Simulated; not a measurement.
Structure optimisation: potassium, hcp

Computed with an electronic-structure code, DFT, BLYP, plane waves (420 eV) with PAW, scalar-relativistic. The PAW files were generated under PBE, with cores re-solved for the functional.

k-point mesh 8×8×4, Fermi-Dirac smearing 0.1 eV, no spin polarisation. Cell and atoms relax.

Starting structure:

```
K
1.0
     4.65494    0.00000    0.00000
    -2.32747    4.03130    0.00000
     0.00000    0.00000    7.60152
K
2
Direct
  0.33333 0.66667 0.25000
  0.66667 0.33333 0.75000
```

Q: What cell does the relaxation end in?

A: P6_3/mmc with a = 4.760 Å, c = 7.740 Å (c/a = 1.626); 75.93 Å³ per atom against 71.32 at the start (6.5 %).

Q: How much energy does the relaxation gain?

A: 3.5 meV per atom.

Timing: the BLYP relaxation behind this (2 atoms in its input) took 7.7 s of wall time on 2 threads (processor not recorded). The program was a development build.
